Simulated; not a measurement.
## GdCu₂Si₂ (ThCr2Si2-type structure)

The computed numbers are results of PBE+U (U_eff = 6 eV on Gd 4f), scalar-relativistic (collinear spin) in a plane-wave PAW code at 420 eV, Γ-centred 8×8×8 mesh, 0.05 eV Gaussian smearing; PAW files: the program's generated set soft_2.

```
Gd Cu Si
1.0
    -2.00676    2.00676    4.98741
     2.00676   -2.00676    4.98741
     2.00676    2.00676   -4.98741
Gd Cu Si
1 2 2
Direct
  0.00000 0.00000 0.00000
  0.75000 0.25000 0.50000
  0.25000 0.75000 0.50000
  0.38115 0.38115 0.00000
  0.61885 0.61885 0.00000
```

The Crystallography Open Database holds a cell of this formula and space group, from which this one stands far in volume, proportions or bonds. The database's entry of this formula in the relaxed cell's space group, I4/mmm, has axes of 3.922 × 3.922 × 9.993 Å and 15.37 Å³/atom (1988), the relaxed one 4.014 × 4.014 × 9.975 Å and 16.07.

Magnetic state: ferromagnetic, site spin moments Gd 7.08 μB.

Path: Γ–X–P–N–Γ–M–S | S0–Γ | X–R | G–M, with Γ = (0.000, 0.000, 0.000), X = (0.000, 0.000, 0.500), P = (0.250, 0.250, 0.250), N = (0.000, 0.500, 0.000), M = (0.500, 0.500, -0.500), S = (0.290, 0.710, -0.290), S0 = (-0.290, 0.290, 0.290), R = (-0.081, 0.081, 0.500), G = (0.500, 0.500, -0.081) in reciprocal vectors of the calculation's cell.

Is it a metal or an insulator, and if it has a gap, where are the band edges on this path?

A metal: bands cross the Fermi level.

Bands as a text map, energy in eV from the Fermi level (dashes), each leg drawn with the same width, + spin up, o spin down, # both:
```
  5.57 | ++ooo#ooooooo###o #oooo+ooo oo+ +#o+#+       ####  oooooooooo+o#o##o
  5.14 |+++# oo ooo o+ #ooo#+###o#o++o+ooo###+       #+# o++       ++# +#++##
  4.71 |ooo###+########++##o###++o##o++++ o++o    oo#o++##oo##########oo+  #+
  4.29 |o+o## ++++####### oo  + o#o+o#oo####o+oooo++ #o+o oo+++++++++++oooo##
  3.86 |###o##o#####+++oo#####oo#+######++##oo#o#######o+############o#+ ##o#
  3.43 |##o##oooo#o###o#######oo#o####oo#ooo#o##oooo##o#####oooooooooooo#o##o
  3.00 |o##o#++++##ooooo###o#o##o  ooo##oo####oo#o#####  +oo+++######oooo#o##
  2.57 |+# ##o+oooo        #o+#  o#++++#ooooooooo###o oo#o++ooooooooo##  ##oo
  2.14 |#    ####           +o+##+ o###++#########  +##+  o########## ##   ##
  1.71 |  #      ##          + oo        o#+#+##+ ##o  #             #### o#+
  1.29 | +         #######o +o ++o     +#+  +o   o###   o              +###  
  0.86 |+o                +#o #  +##+##o     +o o+      +##+            ##   
  0.43 |o                   o# #   #o         #o+    #   ooo             #o  
  0.00 |-#-----------------o##--###----------o+#------#--+-------------#o-+--
 -0.43 |                   #  #       oooooo#####      o#               +##oo
 -0.86 |oo#               #    #o oooo++++#+++  ##    o+oooo          ###  ++
 -1.29 |++o##o           # o#######+++   #    ########+ +#++          ##     
 -1.71 |o###o+o         ###+     ++#oo########      ## o#+#o     oo####    ##
 -2.14 |++###############+        o#++ o+   +        +#+ #++###############  
 -2.57 |#     ++++++++++###oooo###+###########         ## ##+++++++++    o ##
 -3.00 |######      ooooo  ++++ o###############       o####            o####
 -3.43 |#####################################################################
 -3.86 | ########################### +####################+ #################
 -4.29 |#### ##          ###################################         ## #####
 -4.71 |  ###                o  ##                   ####             ###    
 -5.14 |    +o           #######o       ########o                  ####  ####
 -5.57 |   # +############ ++++ +#    ##        +#   o##    ##########       
 -6.00 |### ##                    ####            ###+  ####                 
        Γ      X      P      N      Γ      M      SS       ΓX      RG       M
```

Run time: 32 s on 4 threads of Intel(R) Xeon(R) Platinum 8488C (Sapphire Rapids) (shared host), peak memory 1.4 GiB.

Spin–orbit coupling, which matters for such heavy elements, is left out. The run wasn't fully tested for a lower electronic state. Site moments are of spin, integrated over atomic spheres. No antiparallel order was tried.
